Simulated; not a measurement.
The calculation used DFT PBE, scalar-relativistic, plane waves, PAW. All cells share a 420 eV cutoff and Γ-centred k meshes spaced about 0.3 Å⁻¹ or finer (0.25 for metals, 2π included). No spin polarisation.

A search over trial structures of Rb2PbO2 gave this relaxed cell.

```xyz
10
Lattice="4.4443 0.0000 0.0000 -2.2222 3.8489 0.0000 0.0000 0.0000 16.0809" Properties=species:S:1:pos:R:3 pbc="T T T"
Rb    0.0000    2.5659    3.0666
Rb    2.2222    1.2830   11.1071
Rb    0.0000    2.5659   14.0009
Rb    2.2222    1.2830    5.9604
Pb    0.0000    0.0000    8.2782
Pb    0.0000    0.0000    0.2377
O     0.0000    2.5659    7.4187
O     2.2222    1.2830   15.4591
O     0.0000    0.0000    2.3616
O     0.0000    0.0000   10.4020
```

Wave vectors count in units of this cell's reciprocal vectors.

Task: Is this structure dynamically stable?

Result: No. The phonons on a 2×2×1 q mesh of the computed 10-atom cell go imaginary, to 138i cm⁻¹ at q = (0.00, -0.50, 0.00). With atoms moved at random and symmetry off, it falls by 139 meV/atom into Cmcm (No. 63). Conventional cell: a = 5.978 Å, b = 6.877 Å, c = 13.741 Å. Rb has 2 O at 2.76–2.84 Å, 2 O at 3.14 Å, 3 Rb at 3.74–3.76 Å and 3 Pb at 3.76–3.82 Å; around Pb lie 2 O at 2.12 Å and 6 Rb at 3.76–3.82 Å; O is surrounded by 1 Pb at 2.12 Å, 2 Rb at 2.76–2.84 Å and 2 Rb at 3.14 Å.

Space group Cmcm (No. 63). a = 5.978 Å, b = 6.877 Å, c = 13.741 Å, α = 90.00°, β = 90.00°, γ = 90.00°
```
atom  site  symmetry       x       y       z
  Rb    8f       m.. 0.5000  0.2210  0.4194
  Pb    4c       m2m  0.5000  0.3500  0.7500
   O    8f       m.. 0.5000  0.1709  0.6248
```

These runs have no spin–orbit coupling, which can matter for Pb.

Wall times, where recorded: PBE cell relaxation (2 runs, 10 atoms), 44 s to 2.1 min each on one thread; PBE phonon run, 9.2 min on 3 threads. They ran on Arm Neoverse V2. Launch command of the longest: `dft run input.yaml --threads 3 --pin off --max-ram 7680MiB --backend cpu --events-out ev --progress --plain --runs-dir out`. Each time covers all that its run computed. The hosts were shared with other jobs. The program was a development build.
